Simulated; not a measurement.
# PdBr2: energies, forces and stress near the listed structure

Computed with an electronic-structure code (DFT PBE, scalar-relativistic, plane waves, PAW, unless a step's input says otherwise).

## Step 1: The structure to begin with

It takes space group C2/c (No. 15, monoclinic). The conventional cell has a = 13.252 Å, b = 4.115 Å, c = 6.600 Å, α = 90.00°, β = 101.33°, γ = 90.00°. Pd (site symmetry -1) is surrounded by 4 Br at 2.45 Å. Br (site symmetry 1) has 2 Pd at 2.45 Å as nearest neighbours.

Structure file:

```cif
data_structure
_symmetry_space_group_name_H-M 'P 1'
_symmetry_Int_Tables_number 1
_cell_length_a 6.9380
_cell_length_b 6.9380
_cell_length_c 6.5996
_cell_angle_alpha 100.818
_cell_angle_beta 100.818
_cell_angle_gamma 34.500
_cell_volume 176.43
loop_
_atom_site_label
_atom_site_type_symbol
_atom_site_fract_x
_atom_site_fract_y
_atom_site_fract_z
_atom_site_occupancy
Pd1 Pd 0.50000 0.50000 0.50000 1
Pd2 Pd 0.50000 0.50000 0.00000 1
Br1 Br 0.54006 0.20245 0.19893 1
Br2 Br 0.79755 0.45994 0.30107 1
Br3 Br 0.45994 0.79755 0.80107 1
Br4 Br 0.20245 0.54006 0.69893 1
```

The structure comes from the Materials Project (structure only).

## Step 2: Strain and moves within the space group

The change: strain xx, yy, zz, yz, xz, xy = +6.0, +4.6, +4.4, +0.0, +0.3, +0.0 %; atoms moved by 0.03 Å root mean square, at most 0.04 Å.

Input file input.yaml:

```yaml
crystal:
  lattice:
    - [7.0222569773, -2.1518070614, 0.0210703489]
    - [7.0222569773, 2.1518070614, 0.0210703489]
    - [-1.3540209205, 0.0, 6.7500331834]
  atoms:
    - { symbol: Pd, position: [0.5, 0.5, 0.5] }
    - { symbol: Pd, position: [0.5, 0.5, 0.0] }
    - { symbol: Br, position: [0.5353079327, 0.2017284837, 0.19849942] }
    - { symbol: Br, position: [0.7982715163, 0.4646920673, 0.30150058] }
    - { symbol: Br, position: [0.4646920673, 0.7982715163, 0.80150058] }
    - { symbol: Br, position: [0.2017284837, 0.5353079327, 0.69849942] }
basis:
  ecutwfc: 420
kpoints:
  mp_grid: { grid: [8, 8, 4] }
hamiltonian:
  xc: pbe
scf:
  occupations: { method: gaussian, width: 0.02 }
output:
  forces: true
  stress: true
  eigenvalues: true
```

The run is started by

```console
$ dft run input.yaml --threads 1 --pin off --max-ram 1331MiB --backend cpu --events-out ev --progress --plain --runs-dir out
```

What time and memory should one allow on 1 thread of an x86-64 CPU, shared host?

About 24 s, with a peak of 0.74 GiB.
